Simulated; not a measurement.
**Competing defect configurations in zincblende GaAs, charge −1**

Calculated with an electronic-structure code (density functional theory, PAW, plane waves); no spin–orbit coupling unless a column names it. Supercell Ga32As32H, charge −1, a = 11.320 Å, b = 11.320 Å, c = 11.320 Å, α = 90.00°, β = 90.00°, γ = 90.00°, the single k point (¼, ¼, ¼) without its symmetry partners. All starts hold the same atoms, so total energies compare directly. Each was relaxed with PBEsol in a fixed cell.

Starts (places in fractions of the cell):
- start 1: H started in the widest void at (0.500, 0.500, 0.750)
- start 2: H started midway between two neighbours at (0.562, 0.562, 0.562)

Problem. Which start is likely to end lowest, and by about how much?

Solution. PBEsol: start 1, by 0.32 eV over the next.

```csv
start,PBEsol energy above the lowest (eV),moment (μB; PBEsol),nearest atoms at the end (Å)
start 1,0.00,0 (no spin),"As 2.21, As 2.22, As 2.22, Ga 2.67"
start 2,0.32,0 (no spin),"Ga 1.56, As 2.17, Ga 2.99, Ga 2.99"
```

By PBEsol the Boltzmann weight of the second against the lowest is about 0.02 at 1000 K, before site counts and vibrations.

Nearest atoms count from the first placed atom, else from the first vacant site. Each end is a point of small forces, not tested as a minimum, and a lower structure may exist that no start reached.

Time and hardware: 3 timed runs behind this (inputs of 65 atoms) needed 9 to 24 s of wall time each, on one NVIDIA GB300 or H100 GPU, with 8 to 11 threads of AMD EPYC 7R13 or Arm Neoverse V2. The hosts were shared with other jobs. The program was a development build.
